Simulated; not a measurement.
An 8-atom cell of Sn3GeO4 built on the litharge structure (relaxed group Pmm2), relaxed with r2SCAN+rVV10. The symmetry is Pmm2 (No. 25, orthorhombic); a = 3.856 Å, b = 7.218 Å, c = 4.689 Å in the conventional setting, 16.31 Å³ an atom. Sn has 4 O at 2.23–2.24 Å; Sn has 4 O at 2.18–2.23 Å; O has 1 Ge at 2.01 Å and 3 Sn at 2.23–2.24 Å; O has 4 Sn at 2.20–2.23 Å; Ge has 4 O at 2.01–2.12 Å; O has 2 Ge at 2.12 Å and 2 Sn at 2.18 Å.

```cif
data_structure
_symmetry_space_group_name_H-M 'P 1'
_symmetry_Int_Tables_number 1
_cell_length_a 3.8557
_cell_length_b 7.2178
_cell_length_c 4.6893
_cell_angle_alpha 90.000
_cell_angle_beta 90.000
_cell_angle_gamma 90.000
_cell_volume 130.50
loop_
_atom_site_label
_atom_site_type_symbol
_atom_site_fract_x
_atom_site_fract_y
_atom_site_fract_z
_atom_site_occupancy
Sn1 Sn 0.50000 0.00000 0.75179 1
Sn2 Sn 0.00000 0.25599 0.24445 1
O1 O 0.50000 0.26242 0.00608 1
O2 O 0.00000 0.00000 0.99163 1
Ge1 Ge 0.50000 0.50000 0.78354 1
Sn3 Sn 0.00000 0.74401 0.24445 1
O3 O 0.50000 0.73758 0.00608 1
O4 O 0.00000 0.50000 0.97199 1
```

3 runs of a PAW code on this cell differ in the functional (and in the settings that go with it). Levels are in eV from each run's valence top; v1 is the last filled band, c1 the first empty one.

Run A, mean stress +5.6 GPa (compression positive):

| point | v5 | v3 | v1 | c1 | c2 | c3 |
| --- | --- | --- | --- | --- | --- | --- |
| Γ | -3.28 | -2.70 | -0.11 | 2.37 | 2.81 | 3.45 |
| X | -2.84 | -2.43 | -1.71 | 0.12 | 0.20 | 3.29 |
| S | -3.37 | -2.42 | -2.34 | 1.73 | 2.16 | 2.23 |

Run B, mean stress +1.2 GPa (compression positive):

| point | v5 | v3 | v1 | c1 | c2 | c3 |
| --- | --- | --- | --- | --- | --- | --- |
| Γ | -3.60 | -2.89 | -0.07 | 2.73 | 3.11 | 3.80 |
| X | -3.05 | -2.74 | -1.88 | 0.29 | 0.36 | 3.63 |
| S | -3.62 | -2.62 | -2.55 | 1.91 | 2.39 | 2.48 |

Run C, mean stress +0.7 GPa (compression positive):

| point | v5 | v3 | v1 | c1 | c2 | c3 |
| --- | --- | --- | --- | --- | --- | --- |
| Γ | -4.11 | -3.11 | -0.06 | 3.13 | 3.51 | 4.22 |
| X | -3.33 | -3.20 | -1.97 | 0.56 | 0.64 | 4.05 |
| S | -4.07 | -2.86 | -2.82 | 2.27 | 2.75 | 2.85 |

**Question.** Match the runs to PBE, r2SCAN, HSE06.

**Answer.** A is PBE, B is r2SCAN, C is HSE06. In order of the gap: PBE 0.12, r2SCAN 0.29, HSE06 0.56 eV.

No spin polarisation. The prototype was imposed, so other structures may be more stable.

No spin-orbit coupling is included; it can move band edges with weight on the heavy atoms by tenths of an eV.

The program warns that its thresholds are loose for a hybrid's stress.

The meshes of the hybrids are coarse, so their gaps aren't converged to the digits shown.

Time and hardware: 5 timed runs behind this (inputs of 8 atoms) needed 26 s to 5 min of wall time each (median 1.8 min), on 2 threads of AMD EPYC 7R13 (Zen 3), plus one NVIDIA H100 GPU for one of the runs. For example: PBE band structure, 26 s on 2 threads; r2SCAN single point, 34 s on 2 threads; HSE06 single point, 1.8 min on one NVIDIA H100 GPU, with 2 threads; r2SCAN+rVV10 relaxation, 5 min on 2 threads. Launch command of the longest: `dft run input.yaml --threads 2 --pin off --max-ram 29491MiB --backend cpu --events-out ev --progress --plain --runs-dir out`. This isn't a like-for-like benchmark. The hosts were shared with other jobs. The program was a development build.
